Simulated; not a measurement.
An ordered 8-atom cell of Al3InN4 on the zincblende lattice (Pmm2), relaxed with r2SCAN. Space group Pmm2 (No. 25), orthorhombic; conventional cell a = 3.183 Å, b = 6.429 Å, c = 4.512 Å, 11.54 Å³ an atom. Al is surrounded by 4 N at 1.89–1.93 Å; N is surrounded by 3 Al at 1.88–1.90 Å and 1 In at 2.14 Å; Al is surrounded by 4 N at 1.88–1.93 Å; N is surrounded by 4 Al at 1.93 Å; In is surrounded by 4 N at 2.12–2.14 Å; N is surrounded by 2 Al at 1.89 Å and 2 In at 2.12 Å.

```
CELL_PARAMETERS angstrom
3.18310 0.00000 0.00000
0.00000 6.42908 0.00000
0.00000 0.00000 4.51179
ATOMIC_POSITIONS crystal
Al 0.00000 0.76190 0.99950
N 0.50000 0.77467 0.23068
Al 0.50000 0.00000 0.49633
N 0.00000 0.00000 0.73781
Al 0.00000 0.23810 0.99950
N 0.50000 0.22533 0.23068
In 0.50000 0.50000 0.49674
N 0.00000 0.50000 0.80878
```

The questions ask for values computed with an electronic-structure code on this geometry. No magnetic order and no zero-point or thermal motion; the cell was built from a prototype and may be hypothetical.

Given (8×4×6 mesh): PBE gives an indirect gap of 1.99 eV, from Y to Γ; the least direct gap is 2.07 eV at Γ.

**Question.** What does PBE+SOC give for the gap (8×4×6 mesh)?

**Answer.** The PBE+SOC gap is indirect, 1.99 eV (Y to Γ), below the direct gap of 2.07 eV at Γ. The gap differs by 0.00 eV from PBE's.

**Question.** Estimate the gap with r2SCAN on 8×4×6.

**Answer.** r2SCAN gives an indirect gap of 2.44 eV, from Y to Γ; the least direct gap is 2.52 eV at Γ. The gap differs by +0.45 eV from PBE's.

**Question.** How strongly does the crystal screen a field with clamped ions (r2SCAN)?

**Answer.** The clamped-ion dielectric constant comes out as 4.81, 4.99 and 4.90 along x, y and z. Born charges, averaged over directions: Al +2.59, N -2.63 to -2.58, In +2.67 e.

Only the levels marked +SOC include spin-orbit coupling.

Run but not listed, since they were read on a mesh alone, on too coarse a mesh, or into states of the vacuum: HSE06, PBE0.

Run times: 6 timed runs behind this (inputs of 8 atoms) took 6.8 s to 1.8 min of wall time each (median 30 s), on 4 threads of Arm Neoverse V2. Among them: PBE band structure, 6.8 s; r2SCAN single point, 10 s; PBE relaxation, 29 s; r2SCAN relaxation, 37 s. Launch command: `dft run input.yaml --threads 4 --pin off --max-ram 6451MiB --backend cpu --events-out ev --progress --plain --runs-dir out`. This isn't a like-for-like benchmark. The hosts were shared with other jobs. The program was a development build.
